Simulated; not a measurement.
# SiGe: how the settings move a single-point run

How sensitive is a single-point run of SiGe to its settings? A reference run comes first, then one run with altered input. The cell is built on a prototype (ordering on diamond) and needn't be the phase found in nature.

Method: reference: DFT, HSE06, plane waves, PAW.

3 further runs of the same task are left out: 1 for a known fault of the program, 2 that didn't finish.

### 1 The structure to begin with

The structure is trigonal, space group P3m1 (No. 156). The conventional cell has a = 3.925 Å, b = 3.925 Å, c = 9.592 Å, α = 90.00°, β = 90.00°, γ = 120.00°. Si (site symmetry 3m) has 1 Si at 2.35 Å and 3 Ge at 2.40 Å as nearest neighbours. Si (site symmetry 3m) has 4 Ge at 2.40 Å as nearest neighbours. Ge (site symmetry 3m) has 3 Si at 2.40 Å and 1 Ge at 2.46 Å as nearest neighbours. Ge (site symmetry 3m) is surrounded by 4 Si at 2.40 Å.

Coordinates:

```xyz
6
Lattice="3.9252 0.0000 0.0000 -1.9626 3.3993 0.0000 0.0000 0.0000 9.5923" Properties=species:S:1:pos:R:3 pbc="T T T"
Si    0.0000    0.0000    0.0177
Si    1.9626    1.1331    6.4091
Ge    0.0000    2.2662    3.1590
Ge    1.9626    1.1331    8.8100
Ge    0.0000    2.2662    5.6181
Si    0.0000    0.0000    2.3651
```

### 2 Reference

input.yaml reads:

```yaml
crystal:
  lattice:
    - [3.9252118953, 0.0, 0.0]
    - [-1.9626059477, 3.3993332166, 0.0]
    - [0.0, 0.0, 9.5923375717]
  atoms:
    - { symbol: Si, position: [0.0, 0.0, 0.0018455969] }
    - { symbol: Si, position: [0.6666666667, 0.3333333333, 0.6681428366] }
    - { symbol: Ge, position: [0.3333333333, 0.6666666667, 0.3293291634] }
    - { symbol: Ge, position: [0.6666666667, 0.3333333333, 0.9184402532] }
    - { symbol: Ge, position: [0.3333333333, 0.6666666667, 0.5856842022] }
    - { symbol: Si, position: [0.0, 0.0, 0.2465579477] }
kpoints:
  mp_grid: { grid: [6, 6, 2] }
hamiltonian:
  xc: hse06
scf:
  occupations: { method: fixed }
  n_extra_bands: 5
output:
  forces: true
  stress: true
  eigenvalues: true
```

The run is started by

```sh
dft run input.yaml --threads 4 --pin off --max-ram 4608MiB --backend cpu --events-out ev --progress --plain --runs-dir out
```

The log of the run, cut to the lines that bear on the results:

```text
Warning: output.stress: scf.convergence.dr2_threshold = 1e-7 eV (the SCF's general default) is looser than the 6e-10 eV advised for a printed stress (1e-10 eV for each atom of the cell: 6). What an SCF threshold leaves in a stress goes as its square root, and in the free energy as the [...]
Warning: output.stress: scf.exx.energy_threshold = 1e-6 eV is looser than the 6e-8 eV advised for a stress under a hybrid functional (1e-8 eV for each atom of the cell: 6). Every SCF of the exchange loop can meet its threshold on dr2 while the loop round them stops early: no threshold on [...]
Warning: RAYON_NUM_THREADS=4 ignored (pool sized by the plan → 4); use --threads N
scf.n_extra_bands = 5 over 27 filled bands (N_el = 54.0): the run solves 32 bands
[...]
Pseudopotentials: kind: paw
Pseudopotential: Si, paw, valence charge 4, recommended cutoff 420 eV (normal), Si.paw
Pseudopotential: Ge, paw, valence charge 14, recommended cutoff 420 eV (normal), Ge.paw
Functional definition: HSE06
[...]
davidson cushion auto → on  (no smearing: the cushion is to keep the highest requested band from converging to the state above it; pin scf.eigensolver.cushion to override)
Crystal: 6 atoms, lattice volume = 127.992 Å³
Basis set: ecut = 420 eV, 2553 PW (Γ), exchange–correlation on 54×54×144 points (8 copies of the dense FFT grid, shifted against one another)
Bands: 32, of which v1, the nominal top of the filled ones, is band 27 counted from 1 (26 counted from 0)
Symmetry: 6 space group operations
Space group: P3m1 (ITA 156), of the structure as read, at distance tolerance 5.0e-5 Å
k-points: 14 of 72 (time reversal used)
[...]
SCF iter   1: F=—  HF=-14792.180379 eV  |F-HF|=—  |Δ(HF+E_count)|=         —  Δρ=1.21e-3  dr2=8.45e-3  ethr=1.77e-3  ⟨swp⟩=7.9  Hψ=1995  notcnv=0
[...]
SCF 1 stopped early in 5 iterations: F = -14792.179960 eV  dr2 = 3.45e-6
[...]
Frozen-core exchange: fock
[...]
SCF 2 stopped early in 8 iterations: F = -14796.324405 eV  dr2 = 6.02e-6
[...]
hybrid outer 1: dexx = +2.235e-2 eV, tail = 9.03e-5 eV
[...]
Frozen-core exchange: fock
[...]
SCF iter   5: F=-14796.325001 eV  HF=-14796.325001 eV  |F-HF|=3.56e-9  |Δ(HF+E_count)|=   6.12e-8  Δρ=1.55e-6  dr2=3.03e-9  ethr=7.15e-12  ⟨swp⟩=5.7  Hψ=1808  notcnv=0  defer=5
[...]
hybrid outer 2: dexx = +2.067e-6 eV, tail = 4.18e-8 eV, Δε = 2.95e-3 eV (about 9.24e-5 eV left of the loop's levels), ΔF = 4.95e-3 eV/Å (tail 6.41e-4)
the search or the solves at the SCF's close seem to have found levels that the self-consistency loop had missed (the run counts 1). By its estimate they hold under 1e-12 electrons; where the run keeps them, the occupations were computed again with them
hybrid SCF converged: 2 outer / 13 inner (+5 warm-up), last move |dexx| = 2.07e-6 eV, tail = 4.18e-8 eV
Stability not checked: this state was not tested for a lower state beside it, because the functional holds exact exchange (a hybrid, or Hartree-Fock), whose exchange loop this test does not read (fock_operator; see scf.lower_state_search)
Free energy (F): -14796.325001 eV
Frozen-core exchange: fock
[...]
E sigma→0 (E₀):  -14796.325001 eV
Fermi energy:    7.138627 eV
[...]
--- Forces (eV/Å), atoms counted from 1 ---
  atom   1  Si     0.00000000     0.00000000     0.02627573
  atom   2  Si     0.00000000     0.00000000     0.01347423
  atom   3  Ge     0.00000000     0.00000000    -0.00393136
  atom   4  Ge    -0.00000000    -0.00000000     0.00414729
  atom   5  Ge    -0.00000000    -0.00000000    -0.00408654
  atom   6  Si    -0.00000000    -0.00000000    -0.03592558
[...]
--- Stress (GPa, compression-positive) ---
        0.288050      -0.000000      -0.000000
       -0.000000       0.288050      -0.000000
       -0.000000      -0.000000       0.119351
  P = ⅓ Tr σ = 0.2318 GPa (2.318 kbar)
--- Band table (eV; the first three rows and the last of 14) ---
[...]
```

Wall time 74 s (4 threads of Arm Neoverse N1, shared host); peak memory 2.1 GiB.

### 3 Changed: xc pbe

input.yaml, as its differences from that of step 2:

```diff
@@ -15,3 +15,3 @@
 hamiltonian:
-  xc: hse06
+  xc: pbe
 scf:
```

The run is started by

```sh
dft run input.yaml --threads 4 --pin off --max-ram 4608MiB --backend cpu --events-out ev --progress --plain --runs-dir out
```

The log of the run, cut to the lines that bear on the results:

```text
Warning: RAYON_NUM_THREADS=4 ignored (pool sized by the plan → 4); use --threads N
scf.n_extra_bands = 5 over 27 filled bands (N_el = 54.0): the run solves 32 bands
[...]
[... 3 set-up lines as earlier in the session ...]
Functional definition: PBE
[...]
Crystal: 6 atoms, lattice volume = 127.992 Å³
Basis set: ecut = 420 eV, 2553 PW (Γ), exchange–correlation on 54×54×144 points (8 copies of the dense FFT grid, shifted against one another)
Bands: 32, of which v1, the nominal top of the filled ones, is band 27 counted from 1 (26 counted from 0)
[... 2 set-up lines as earlier in the session ...]
k-points: 14 of 72 (time reversal used)
[...]
SCF iter   1: F=—  HF=-14792.189458 eV  |F-HF|=—  |Δ(HF+E_count)|=         —  Δρ=1.24e-3  dr2=8.65e-3  ethr=1.77e-3  ⟨swp⟩=4.6  Hψ=1641  notcnv=0  defer=34
[...]
SCF iter   8: F=-14792.186620 eV  HF=-14792.186620 eV  |F-HF|=2.60e-9  |Δ(HF+E_count)|=   3.36e-8  Δρ=1.40e-6  dr2=2.10e-9  ethr=7.54e-11  ⟨swp⟩=4.1  Hψ=1459  notcnv=0
[...]
SCF converged after 8 iterations
Free energy (F): -14792.186620 eV
[...]
E sigma→0 (E₀):  -14792.186620 eV
Fermi energy:    7.456914 eV
[...]
--- Forces (eV/Å), atoms counted from 1 ---
  atom   1  Si     0.00000000     0.00000000     0.07000065
  atom   2  Si     0.00000000     0.00000000     0.01021957
  atom   3  Ge     0.00000000     0.00000000    -0.05239091
  atom   4  Ge    -0.00000000    -0.00000000     0.00692391
  atom   5  Ge     0.00000000    -0.00000000     0.04388822
  atom   6  Si    -0.00000000    -0.00000000    -0.07864087
[...]
--- Stress (GPa, compression-positive) ---
        2.349522      -0.000000      -0.000000
        0.000000       2.349522      -0.000000
       -0.000000      -0.000000       2.084366
  P = ⅓ Tr σ = 2.2611 GPa (22.611 kbar)
--- Band table (eV; the first three rows and the last of 14) ---
[...]
```

Run time: 3 s. Hardware: 4 threads of Arm Neoverse N1, shared host; peak memory 0.45 GiB.

Total energies don't compare across a change of functional; the pressure goes from 0.2 to 2.3 GPa, the gap on the mesh goes from 1.24 to 0.71 eV and the largest force goes from 0.04 to 0.08 eV/Å. At this fixed cell a higher pressure means that this functional prefers a larger volume than the reference. Cost: 8 SCF cycles against 18, 3 s against 74 s.

### 4 All runs together

| run | ending | energy change | pressure (GPa) | gap (eV) | force (eV/Å) | cycles | time |
| --- | --- | --- | --- | --- | --- | --- | --- |
| reference | converged | - | 0.2 | 1.24 | 0.04 | 18 | 74 s |
| 1: xc pbe | converged | not comparable | 2.3 | 0.71 | 0.08 | 8 | 3 s |

Residual by cycle in the longest SCF loop of each run; runs are numbered as in the table. The quantity is the density residual dr2, in eV.

| cycle | reference | run 1 |
| --- | --- | --- |
| 1 | 0.0411 | 0.00865 |
| 2 | 0.00948 | 0.00138 |
| 3 | 0.00505 | 1.3e-4 |
| 4 | 0.00227 | 4.7e-5 |
| 5 | 3.4e-4 | 3.0e-6 |
| 6 | 1.4e-4 | 1.7e-7 |
| 7 | 1.0e-4 | 4.1e-8 |
| 8 | 6.0e-6 | 2.1e-9 |

Total energies don't compare across a change of functional; the pressure goes from 0.2 to 2.3 GPa, the gap on the mesh goes from 1.24 to 0.71 eV and the largest force goes from 0.04 to 0.08 eV/Å. At this fixed cell a higher pressure means that this functional prefers a larger volume than the reference. Cost: 8 SCF cycles against 18, 3 s against 74 s.
